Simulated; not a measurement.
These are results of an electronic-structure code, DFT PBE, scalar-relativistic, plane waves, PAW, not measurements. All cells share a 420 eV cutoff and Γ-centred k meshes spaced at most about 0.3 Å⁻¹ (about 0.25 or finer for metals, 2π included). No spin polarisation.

These are static total energies at zero pressure.

Problem. Order these relaxed structures of LiBr3 by energy, lowest first, with the energy over the lowest of them.
A.

```cif
data_structure
_symmetry_space_group_name_H-M 'Fm-3m'
_symmetry_Int_Tables_number 225
_cell_length_a 7.5546
_cell_length_b 7.5546
_cell_length_c 7.5546
_cell_angle_alpha 90.000
_cell_angle_beta 90.000
_cell_angle_gamma 90.000
_cell_volume 431.15
loop_
_atom_site_label
_atom_site_type_symbol
_atom_site_symmetry_multiplicity
_atom_site_Wyckoff_symbol
_atom_site_fract_x
_atom_site_fract_y
_atom_site_fract_z
_atom_site_occupancy
Li1 Li 4 a 0.00000 0.00000 0.00000 1
Br1 Br 4 b 0.50000 0.00000 0.00000 1
Br2 Br 8 c 0.25000 0.75000 0.75000 1
```

B.

```cif
data_structure
_symmetry_space_group_name_H-M 'Pm-3m'
_symmetry_Int_Tables_number 221
_cell_length_a 4.7494
_cell_length_b 4.7494
_cell_length_c 4.7494
_cell_angle_alpha 90.000
_cell_angle_beta 90.000
_cell_angle_gamma 90.000
_cell_volume 107.13
loop_
_atom_site_label
_atom_site_type_symbol
_atom_site_symmetry_multiplicity
_atom_site_Wyckoff_symbol
_atom_site_fract_x
_atom_site_fract_y
_atom_site_fract_z
_atom_site_occupancy
Li1 Li 1 a 0.00000 0.00000 0.00000 1
Br1 Br 3 c 0.00000 0.50000 0.50000 1
```

C.

```cif
data_structure
_symmetry_space_group_name_H-M 'P6_3/m'
_symmetry_Int_Tables_number 176
_cell_length_a 5.9941
_cell_length_b 5.9941
_cell_length_c 8.2957
_cell_angle_alpha 90.000
_cell_angle_beta 90.000
_cell_angle_gamma 120.000
_cell_volume 258.13
loop_
_atom_site_label
_atom_site_type_symbol
_atom_site_symmetry_multiplicity
_atom_site_Wyckoff_symbol
_atom_site_fract_x
_atom_site_fract_y
_atom_site_fract_z
_atom_site_occupancy
Li1 Li 2 c 0.33333 0.66667 0.25000 1
Br1 Br 6 h 0.89903 0.23239 0.25000 1
```

Solution. C (0 meV/atom), B (225 meV/atom), A (259 meV/atom). Forms: C P6_3/m; B Pm-3m; A BiF3 (D0_3) type, Fm-3m. Counting Br atoms around Li (those within 1.25 times the shortest such distance or 1.15 times the sum of covalent radii; a plus sign parts nearer from farther groups; the shortest distance is added where it is long for a bond): C has Li 3; B has Li 12 from 3.4 Å; A has Li 8+6 from 3.3 Å. All come from invented guesses. The lowest form computed isn't among them: it has space group R-3c (No. 167), 33.0 Å³/atom and lies 71 meV/atom below the best shown.

No dispersion correction is applied, so the spacing and binding between layers, chains or molecules are poorly described (P6_3/m), and this can change margins and order among such cells. Cells relaxed within their symmetry can be saddle points. Some candidate types were left out of the draw beforehand, so a known form may be missing.
